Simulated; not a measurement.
These are results of DFT PBE, scalar-relativistic, plane waves, PAW, not measurements. Settings: cutoff 420 eV, Γ-centred meshes spaced at most about 0.3 Å⁻¹, and about 0.25 Å⁻¹ or finer for metals (2π included), Gaussian smearing. Collinear spin in cells that started with moments and kept them past the coarse steps, no spin elsewhere.

These are static total energies at zero pressure.

Compare these two cells of MgNi₃S₄, each relaxed at this level.

A. (site moments under 0.1 μB)

```
CELL_PARAMETERS angstrom
4.85679 0.00000 0.00000
0.00000 4.85679 0.00000
0.00000 0.00000 4.85679
ATOMIC_POSITIONS crystal
Mg 0.00000 0.00000 0.00000
Ni 0.50000 0.00000 0.50000
Ni 0.00000 0.50000 0.50000
Ni 0.50000 0.50000 0.00000
S 0.50000 0.50000 0.50000
S 0.00000 0.50000 0.00000
S 0.50000 0.00000 0.00000
S 0.00000 0.00000 0.50000
```

B. (no spin)

```
CELL_PARAMETERS angstrom
3.44083 0.00000 0.00000
0.00000 3.44083 0.00000
0.00000 0.00000 9.71293
ATOMIC_POSITIONS crystal
Mg 0.00000 0.00000 0.50000
Ni 0.00000 0.00000 0.00000
Ni 0.50000 0.50000 0.24758
Ni 0.50000 0.50000 0.75242
S 0.00000 0.00000 0.22935
S 0.50000 0.50000 0.50000
S 0.00000 0.00000 0.77065
S 0.50000 0.50000 0.00000
```

**Question.** Which arrangement of the elements on these sites is preferred, and by what margin?

**Answer.** B is lower, by 17 meV/atom. The two share one framework of sites and differ in which element sits where. A has Mg and Ni ordered on rock salt sites, space group Pm-3m (No. 221), 14.3 Å³/atom and no gap on its mesh; B has Mg and Ni ordered on rock salt sites, space group P4/mmm (No. 123), 14.4 Å³/atom and no gap. Counting S atoms around Mg and Ni (those within 1.25 times the shortest such distance or 1.15 times the sum of covalent radii; a plus sign parts nearer from farther groups; a slash parts the counts of unlike sites), A has Mg 6, Ni 6 and B has Mg 6, Ni 2+4/6. In A, around Mg lie 6 S at 2.43 Å; around Ni lie 6 S at 2.43 Å; around S on a site of symmetry m-3m lie 6 Ni at 2.43 Å; 1 more site not described. In B, Mg is surrounded by 4 S at 2.43 Å and 2 S at 2.63 Å; around Ni on a site of symmetry 4/mmm lie 2 S at 2.23 Å and 4 S at 2.43 Å; S on a site of symmetry 4mm is surrounded by 1 Ni at 2.23 Å, 4 Ni at 2.44 Å and 1 Mg at 2.63 Å; 3 more sites not described. Both come from invented guesses.

No Hubbard U is applied to the 3d shell of Ni. Trial moments died out on the coarse mesh in P4/mmm; another magnetic start might hold. Cells relaxed within their symmetry can be saddle points.

Wall time of the runs with 8 atoms in the input, where recorded: PBE single point, 2.6 min; PBE cell relaxation (2 runs), 1.7 to 3.9 min each. They ran on one thread of Intel Xeon Platinum 8375C (Ice Lake). Launch command: `dft run input.yaml --threads 1 --pin off --max-ram 2560MiB --backend cpu --events-out ev --progress --plain --runs-dir out`. The times give a sense of scale, and aren't a controlled comparison. The hosts were shared, so the times are rough. The program was a development build.
